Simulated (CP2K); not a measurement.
Runs of CP2K 2026.2 on ZrAs. It takes space group P6/mmm (No. 191, hexagonal). Conventional cell: a = 3.104 Å, b = 3.104 Å, c = 5.401 Å, α = 90.00°, β = 90.00°, γ = 120.00°. Around Zr (site symmetry 6/mmm) lie 2 As at 2.70 Å and 6 Zr at 3.10 Å. Around As (site symmetry 6/mmm) lie 2 Zr at 2.70 Å and 6 As at 3.10 Å. The cell was built by a generator and needn't be a form met in nature.

```tsv
level	NGRIDS	cutoff radius of the dispersion sum (A)	cutoff of the non-local correlation (Ry)	gap on the mesh (eV)	pressure (GPa)
PBEsol+D3(BJ)+ATM	5	20	-	none	-5.2
PBEsol+D4	5	20	-	none	-3.3
PBEsol+rVV10	5	-	300	none	(b)
PBEsol+D3(BJ)	5	20	-	none	-5.5
PBE	4	-	-	none	(a)
PBEsol	5	-	-	none	-2.1
PBEsol+D3	5	20	-	none	-4.0
```

Alike in all rows: task single point; potentials or basis POTENTIAL_UZH Zr GTH-PBE-q12, As GTH-PBE-q5; TZVP-MOLOPT-PBE-GTH basis; no spin polarisation; cell as given; k mesh 10 × 10 × 5; smearing fermi-dirac 0.05 eV.

**Question.** Estimate the missing entries.

**Answer.** (a) 0.7; (b) -2.4.

Caveats: the basis of atomic orbitals isn't converged, which shifts pressures, moduli and gaps; the potentials were made for another functional, which shifts forces and pressure (some runs); pairwise dispersion overbinds metals, which lowers pressure and volume (some runs).

A k mesh can miss the band edges, and the runs leave out spin-orbit coupling on As, Zr.

A gap of «none» marks a metal or a gap under the smearing width.

Not every run made on this cell is shown here.

Run times: 7 timed runs behind this (inputs of 2 atoms) took 61 to 70 s of wall time each (median 64 s), on one thread of Arm Neoverse V1. Of these: PBEsol+D3(BJ) single point, 61 s; PBEsol single point, 62 s; PBEsol+D4 single point, 62 s; PBEsol+D3 single point, 64 s; PBE single point, 65 s. Launch command: `OMP_NUM_THREADS=1 cp2k.psmp -i zras_scf.inp -o zras_scf.out`. The times give a sense of scale, and aren't a controlled comparison. The hosts were shared, so the times are rough.
